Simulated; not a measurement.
Level of theory: DFT PBE, scalar-relativistic, plane waves, PAW, and for the lanthanide a 4f-in-core norm-conserving potential. Settings: cutoff 660 eV, Γ-centred meshes spaced at most about 0.3 Å⁻¹, and about 0.25 Å⁻¹ or finer for metals (2π included), Gaussian smearing. No spin polarisation.

The zero of energy is the elements' standard structures at the same level; no fitted shifts are applied. The references include black phosphorus.

These are static total energies at zero pressure. The comparison covers the computed candidates alone. An odd number of valence electrons (the lanthanide is held trivalent, its 4f shell in the core) allows no gap without spin; another valence of the lanthanide, a larger cell or a magnetic state could open one. The reference form of P is held partly by dispersion forces, which this level lacks.

A search for LiPrP3 gave 5 distinct relaxed structures. Coordination counts P atoms around Li and Pr (those within 1.25 times the shortest such distance or 1.15 times the sum of covalent radii, 1.27 where that leaves under three; the shortest distance is added where it exceeds 1.18 times the sum of covalent radii). Cells relaxed within their symmetry can be saddle points.

Q: What is the best candidate for LiPrP3?

A: The one with space group P-6m2 (No. 187), reached from: random cell. It has a = 5.716 Å, c = 3.929 Å, 22.2 Å³/atom, no gap on the mesh. Around Li lie 6 P at 2.78 Å; around Pr lie 6 P at 2.88 Å; P is surrounded by 2 P at 2.30 Å, 2 Li at 2.78 Å and 2 Pr at 2.88 Å. Its energy over the elements is −0.34 eV/atom. Whether it is stable depends on the other phases of the system, which aren't compared here. An observed structure of this formula, if there is one, may be missing.

```cif
data_structure
_symmetry_space_group_name_H-M 'P-6m2'
_symmetry_Int_Tables_number 187
_cell_length_a 5.7157
_cell_length_b 5.7157
_cell_length_c 3.9291
_cell_angle_alpha 90.000
_cell_angle_beta 90.000
_cell_angle_gamma 120.000
_cell_volume 111.16
loop_
_atom_site_label
_atom_site_type_symbol
_atom_site_symmetry_multiplicity
_atom_site_Wyckoff_symbol
_atom_site_fract_x
_atom_site_fract_y
_atom_site_fract_z
_atom_site_occupancy
Li1 Li 1 b 0.00000 0.00000 0.50000 1
Pr1 Pr 1 e 0.66667 0.33333 0.00000 1
P1 P 3 j 0.19929 0.80071 0.00000 1
```

Q: How much higher is the P6/mmm structure with 35.5 Å³/atom and coordination Li 12 from 4.3 Å, Pr 6 (reached from: random cell)?

A: 0.73 eV/atom. It has no gap on its mesh.

Q: How much higher is the Pm-3m structure with 18.5 Å³/atom and coordination Li 6, Pr 12 (reached from: CsSnCl3 type (Pm-3m))?

A: 145 meV/atom. It has the cubic perovskite type. It has no gap on its mesh.

Some structure types and database cells were kept out of the candidates from the start, so a known form may be missing.

The lanthanide is trivalent by construction, without f bands, f moments or other valences. The reference runs of the other elements, and any phases without the lanthanide, used 420 eV, which shifts energies against them by under 10 meV/atom. The lanthanide's reference is the lowest of its hcp, dhcp and fcc cells.
